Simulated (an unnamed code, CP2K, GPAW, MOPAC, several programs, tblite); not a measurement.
In2PN (ordering on zincblende) from semi-empirical methods to plane-wave DFT

In2PN as one 4-atom ordering (P-4m2) on the zincblende lattice, relaxed with r2SCAN in the unnamed code, was computed with several methods. The symmetry is P-4m2 (No. 115, tetragonal); conventional cell a = 3.862 Å, c = 5.427 Å, 20.24 Å³ an atom. N is surrounded by 4 In at 2.24 Å; In is surrounded by 2 N at 2.24 Å and 2 P at 2.50 Å; P is surrounded by 4 In at 2.50 Å. These are computed values for a spin-unpolarised cell that may be hypothetical; none is a measurement.

Space group P-4m2 (No. 115). a = 3.862 Å, b = 3.862 Å, c = 5.427 Å, α = 90.00°, β = 90.00°, γ = 90.00°
```json
{"atom": "N", "site": "1a", "symmetry": "-4m2", "x": "0.0000", "y": "0.0000", "z": "0.0000"}
{"atom": "In", "site": "2g", "symmetry": "2mm.", "x": "0.0000", "y": "0.5000", "z": "0.7918"}
{"atom": "P", "site": "1c", "symmetry": "-4m2", "x": "0.5000", "y": "0.5000", "z": "0.5000"}
```

Gaps and times are for a single point on this cell; volume and bulk modulus come from each method's own relaxation or energy curve at fixed shape, which is too stiff where a cell has free coordinates or axes. Times are rough, from shared hosts (Arm Neoverse V1), and each method has its own mesh and cell size. A double dagger marks a value from a curve with shape and coordinates held. PM6 (MOPAC), PM7 (MOPAC), GFN2-xTB (tblite) treat a cluster of cells at its zone centre, which samples few k points: where these miss a band edge, the gap comes out too large for that reason alone. Gaps from k meshes are read at a limited set of points (mesh, symmetry points, PBE's band edges), so each method's own least gap may be somewhat smaller. xTB and the PM methods were fitted mostly to molecules, and can miss a solid's gap by electronvolts. Minimal bases can be far off for gaps. d marks a direct gap, i an indirect one (no mark: not told apart), a dash a value that wasn't computed or didn't pass its checks.

| method | kind | gap (eV) | own volume (Å³/atom) | bulk modulus (GPa) | atoms computed | processor time |
| --- | --- | --- | --- | --- | --- | --- |
| light PBE (260 eV and a coarse mesh) | light plane-wave | overlap 0.01 | – | – | 4 | 2.1 s |
| PM7 (MOPAC) | semi-empirical | 6.08 | – | – | 72 | – |
| PM6 (MOPAC) | semi-empirical | 7.82 | – | – | 72 | – |
| PBE | semilocal | overlap 0.01 | 20.83 | 82‡ | 4 | 9.5 s |
| GFN2-xTB (tblite) | tight binding | 0 | 20.36‡ | 67‡ | 72 | – |
| PBE/SZV (CP2K) | small basis | 0 | 21.89‡ | 77‡ | 4 | – |
| PBE/single zeta (GPAW) | small basis | overlap 0.02 | – | – | 4 | – |
| r2SCAN | semilocal | overlap 0.02 | 20.24 | 94‡ | 4 | 22 s |
| PBE/DZVP (CP2K) | small basis | overlap 0.02 | 21.06‡ | 81‡ | 4 | – |

Volumes against r2SCAN's: PBE +2.9 %.

Runs without a result: GFN1-xTB (tblite) (single point).

With PBE and r2SCAN the bands overlap or touch, or nearly. Semilocal functionals can close a real gap, so this doesn't show a metal; small gaps of other methods may in turn close between the points read or with spin-orbit coupling, and the solid may be a semimetal.

Spin-orbit coupling is left out, which matters wherever the heavy atoms make up the band edges.
